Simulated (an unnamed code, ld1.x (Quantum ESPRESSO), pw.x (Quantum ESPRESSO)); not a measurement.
scandium (Sc): does the TM potential hold in the solid?

scandium, norm-conserving Troullier–Martins (Kleinman–Bylander form), made with ld1.x (Quantum ESPRESSO) 7.5 (LDA (PW92), scalar-relativistic). Core [Ar], reference 3d1 4s2 4p0. Waves: 4s (bound): rc 3.25 bohr; 3d (bound): rc 2.60 bohr; 4p (bound, empty): rc 4.20 bohr. Local part: the p channel. Core correction: a·sin(br)/r model core inside 1.85 bohr.

Atomic tests: cutoffs needed: 30 Ry and 40 Ry (the cutoffs (Ry, on a coarse ladder) from which the occupation-weighted sum of valence levels, in a spherical-Bessel basis at the reference potential, stays within 10 and 1 mRy of its value at 400 Ry); ghost test: ghost state, extra bound levels that the all-electron valence spectrum of the same l lacks: s at -0.93 eV; a true bound ghost makes a file unfit for plane-wave use (spherical-Bessel basis up to 400 Ry, 20 bohr box); configuration tests: 2 of 9 tests not solved or not reliable.

Crystal test: fcc Sc in pw.x 7.5, no spin, 13³ k-points, Fermi–Dirac smearing 0.01 Ry, cutoffs 50/200 Ry. The reference is all-electron LAPW (unnamed code) with the same functional, mesh and smearing; V0 and B0 come from Birch–Murnaghan fits to the pressures at five volumes. Errors are pseudo minus all-electron; Δ is the rms difference of the E(V) curves that follow from these fits, minima aligned, over ±6 % about the mean V0. Mesh and smearing are coarse, so the numbers serve the comparison and aren't converged zero-temperature values; the lattice is a test structure that the element need not adopt.

| V (Å³/atom) | P all-electron (GPa) | P pseudo (GPa) |
| --- | --- | --- |
| 21.427 | 3.16 | 9.73 |
| 21.991 | 1.50 | 7.36 |
| 22.555 | 0.00 | 5.22 |
| 23.119 | -1.35 | 3.30 |
| 23.683 | -2.57 | 1.58 |

All-electron: a0 = 4.485 Å (V0 = 22.56 Å³/atom), B0 = 56.8 GPa.

Pseudopotential: mean pressure error (GPa): +5.29. The pressure does not cross zero within the volumes sampled, so no fit is given. The largest radius (4.20 bohr) exceeds half the bond length (3.00 bohr), so the spheres overlap, which is one possible source of error among others. This is a poor potential for the solid. Note: ghost state, extra bound levels that the all-electron valence spectrum of the same l lacks: s at -0.93 eV. A true bound ghost makes a file unfit for plane-wave use. Atomic configuration tests: 2 of 9 tests not solved or not reliable. The logarithmic derivative shows an extra or strongly shifted pseudo pole above the reference energy (s near 0.17 Ry).

Task: At the middle volume, how do free energy and pressure move when the wave cutoff is lowered (ecutrho kept at four times it)?

Result:

| cutoff (Ry) | shift of F (meV/atom) | shift of P (GPa) |
| --- | --- | --- |
| 22 | +1106.4 | -24.98 |
| 30 | +109.6 | -4.95 |
| 40 | +1.5 | -0.15 |

The run at the middle volume (84 k-points, 6 iterations) took about 3.5 s on one core of a shared host (AMD EPYC 9R45 96-Core Processor, 96 threads, 376 GiB, load 43).
